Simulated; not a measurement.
Theory: DFT PBE, scalar-relativistic, plane waves, PAW. All cells share a 420 eV cutoff and Γ-centred k meshes spaced at most about 0.3 Å⁻¹ (about 0.25 or finer for metals, 2π included). No spin polarisation.

These are static total energies at zero pressure.

Two forms of TeSe₃ were relaxed alike.

A.

```xyz
4
Lattice="6.2347 0.0000 0.0000 -3.1174 5.3994 0.0000 0.0000 0.0000 2.8794" Properties=species:S:1:pos:R:3 pbc="T T T"
Te    0.0000    0.0000    0.0000
Se    3.1174    0.0000    0.0000
Se   -1.5587    2.6997    0.0000
Se    1.5587    2.6997    0.0000
```

B.

```xyz
4
Lattice="2.9514 0.0000 0.0000 0.0000 2.9514 0.0000 0.0000 0.0000 11.8714" Properties=species:S:1:pos:R:3 pbc="T T T"
Te    0.0000    0.0000    0.0000
Se    0.0000    0.0000    3.2613
Se    0.0000    0.0000    5.9357
Se    0.0000    0.0000    8.6102
```

Question: Which form is favoured at zero pressure, and by what margin per atom?

Answer: B is lower, by 192 meV/atom. A has space group P6/mmm (No. 191), 24.2 Å³/atom and no gap on its mesh; B has space group P4/mmm (No. 123), 25.9 Å³/atom and no gap. Counting Se atoms around Te (those within 1.25 times the shortest such distance or 1.15 times the sum of covalent radii; the shortest distance is added where it is long for a bond), A has Te 6 from 3.1 Å and B has Te 2 from 3.3 Å. A holds Te–Te chains (shortest 2.88 Å); B holds Te–Te nets (shortest 2.95 Å). The lower one is the more open, so pressure narrows the difference. Even the lower one lies +0.20 eV/atom against the reference forms of the elements (uncorrected), so neither is stable at this level. In A, Te has 2 Te at 2.88 Å and 6 Se at 3.12 Å; around Se lie 2 Se at 2.88 Å, 4 Se at 3.12 Å and 2 Te at 3.12 Å. In B, around Te lie 4 Te at 2.95 Å and 2 Se at 3.26 Å; around Se on a site of symmetry 4mm lie 1 Se at 2.67 Å, 4 Se at 2.95 Å and 1 Te at 3.26 Å; Se on a site of symmetry 4/mmm has 2 Se at 2.67 Å and 4 Se at 2.95 Å. Both come from invented guesses. The lowest form computed isn't among them: it has space group Cmmm (No. 65), 25.1 Å³/atom and lies 66 meV/atom below the best shown.

These runs have no spin–orbit coupling, which can matter for Te. Cells relaxed within their symmetry can be saddle points. Some structure types and database cells were kept out of the candidates from the start, so a known form may be missing.
